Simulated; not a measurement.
**Energy ranking of CdHg5S6 structures**

Computed with DFT PBE, scalar-relativistic, plane waves, PAW. Settings: cutoff 420 eV, Γ-centred meshes spaced at most about 0.3 Å⁻¹, and about 0.25 Å⁻¹ or finer for metals (2π included), Gaussian smearing. No spin polarisation.

The zero of energy is the elements' standard structures at the same level; no fitted shifts are applied. The references include crystalline Hg.

All energies are static (0 K, no zero-point motion). Only the structures computed here compete, so a lower one can exist. The k mesh leaves some 4 meV/atom of noise in the energy of each metallic cell. These runs have no spin–orbit coupling, which can matter for Hg. The reference form of S is held partly by dispersion forces, which this level lacks.

Invented guesses were relaxed alike, and ends that match in structure were merged. ΔE counts from the first row. Coordination counts S atoms around Cd and Hg (those within 1.25 times the shortest such distance or 1.15 times the sum of covalent radii, 1.27 where that leaves under three). The ends were matched against large subsets of the Crystallography Open Database and the Materials Project, so a missing match doesn't prove that a structure is unreported.

```json
{"#": "1", "reached from": "Cd and Hg ordered on zinc blende sites", "type and space group": "P3m1 (No. 156)", "atoms": "12", "Å³/atom": "26.7", "coordination": "Cd 4, Hg 4", "ΔE (meV/atom)": "0", "gap on mesh (eV)": "0.00", "in databases": "no match"}
{"#": "2", "reached from": "Cd and Hg ordered on zinc blende sites", "type and space group": "P-4m2 (No. 115)", "atoms": "12", "Å³/atom": "26.8", "coordination": "Cd 4, Hg 4", "ΔE (meV/atom)": "0", "gap on mesh (eV)": "0.00", "in databases": "no match"}
{"#": "3", "reached from": "Cd and Hg ordered on wurtzite sites", "type and space group": "P3m1 (No. 156)", "atoms": "12", "Å³/atom": "26.8", "coordination": "Cd 4, Hg 4", "ΔE (meV/atom)": "2", "gap on mesh (eV)": "0.00", "in databases": "no match"}
```

The first two are tied within the noise. The first: Space group P3m1 (No. 156), trigonal, a = 4.230 Å, c = 20.704 Å. Cd has 4 S at 2.57–2.58 Å; around Hg on its first site lie 4 S at 2.59 Å; Hg on its second site is surrounded by 4 S at 2.59 Å; Hg on its third site has 4 S at 2.59 Å; S on its first site has 1 Cd at 2.57 Å and 3 Hg at 2.59 Å; 7 more sites not described. Its energy over the elements is −0.24 eV/atom. A negative formation energy is needed for stability but isn't enough: competing phases decide. An observed structure of this formula, if there is one, may be missing.

```xyz
12
Lattice="4.2301 0.0000 0.0000 -2.1150 3.6634 0.0000 0.0000 0.0000 20.7045" Properties=species:S:1:pos:R:3 pbc="T T T"
Cd    0.0000    0.0000    0.0101
Hg    0.0000    2.4422   17.2760
Hg    2.1150    1.2211   13.8169
Hg    0.0000    0.0000   10.3531
Hg    0.0000    2.4422    6.8896
Hg    2.1150    1.2211    3.4225
S     0.0000    0.0000   18.1420
S     0.0000    2.4422   14.6843
S     2.1150    1.2211   11.2225
S     0.0000    0.0000    7.7592
S     0.0000    2.4422    4.2961
S     2.1150    1.2211    0.8263
```

The second: Space group P-4m2 (No. 115), tetragonal, a = 4.231 Å, c = 17.939 Å. Cd has 4 S at 2.57 Å; around Hg on a site of symmetry 2mm lie 4 S at 2.59–2.60 Å; around Hg on a second site of symmetry 2mm lie 4 S at 2.59 Å; S on its first site has 4 Hg at 2.59 Å; 3 more sites not described. Counting S atoms around Cd and Hg, the first and the second both have Cd 4, Hg 4. Cells relaxed within their symmetry can be saddle points.

Space group P-4m2 (No. 115). a = 4.231 Å, b = 4.231 Å, c = 17.939 Å, α = 90.00°, β = 90.00°, γ = 90.00°
| atom | site | symmetry | x | y | z |
| --- | --- | --- | --- | --- | --- |
| Cd | 1c | -4m2 | 0.5000 | 0.5000 | 0.5000 |
| Hg | 2e | 2mm. | 0.0000 | 0.0000 | 0.6651 |
| Hg | 2f | 2mm. | 0.5000 | 0.5000 | 0.8326 |
| Hg | 1a | -4m2 | 0.0000 | 0.0000 | 0.0000 |
| S | 2g | 2mm. | 0.5000 | 0.0000 | 0.9163 |
| S | 2g | 2mm. | 0.5000 | 0.0000 | 0.2511 |
| S | 2g | 2mm. | 0.0000 | 0.5000 | 0.4186 |
